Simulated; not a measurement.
# TlF: a single-point run

The task is a single-point run on TlF. The structure is shown as the input types it. The cell is built on a prototype (zincblende) and needn't be the phase found in nature.

Method: density functional or hybrid calculation with the settings of its input, plane waves (as first typed).

4 further runs of the same task are left out: 4 that didn't finish.

## (1) The system as given

The structure is cubic, space group F-43m (No. 216). The conventional cell has a = 6.026 Å, b = 6.026 Å, c = 6.026 Å, α = 90.00°, β = 90.00°, γ = 90.00°. Tl (site symmetry -43m) is surrounded by 4 F at 2.61 Å. F (site symmetry -43m) is surrounded by 4 Tl at 2.61 Å.

As a file:

```xyz
2
Lattice="0.0000 3.0129 3.0129 3.0129 0.0000 3.0129 3.0129 3.0129 0.0000" Properties=species:S:1:pos:R:3 pbc="T T T"
Tl    0.0000    0.0000    0.0000
F     1.5064    1.5064    1.5064
```

## (2) The calculation

input.yaml reads:

```yaml
crystal:
  lattice:
    - [0.0, 3.012893239, 3.012893239]
    - [3.012893239, 0.0, 3.012893239]
    - [3.012893239, 3.012893239, 0.0]
  atoms:
    - { symbol: Tl, position: [0.0, 0.0, 0.0] }
    - { symbol: F, position: [0.25, 0.25, 0.25] }
kpoints:
  mp_grid: { grid: [6, 6, 6] }
hamiltonian:
  xc: r2scan
scf:
  occupations: { method: fixed }
  n_extra_bands: 4
  max_iter: 74
output:
  forces: true
  stress: true
  eigenvalues: true
basis:
  ecutwfc: 160
```

Started as:

```
$ dft run input.yaml --threads 4 --pin off --max-ram 3686MiB --backend cpu --events-out ev --progress --plain --runs-dir out
```

What happens when this is run?

This run ends as converged, with warnings (cutoff below recommended). Its log warns: «basis.ecutwfc = 160 eV is below the records' recommended 500 eV ...»

Look at the input: basis.ecutwfc is 160. The cutoff lies far under what these potentials need. The potentials' recommended cutoff is 500 eV.

The test: delete basis.ecutwfc (the default then holds).

Cost: of two timed runs behind this (inputs of 2 atoms), the shorter took 1.1 s of wall time and the longer 3.2 s, on 4 threads (processor not recorded). For example: r2SCAN single point, 3.2 s. The program was a development build.
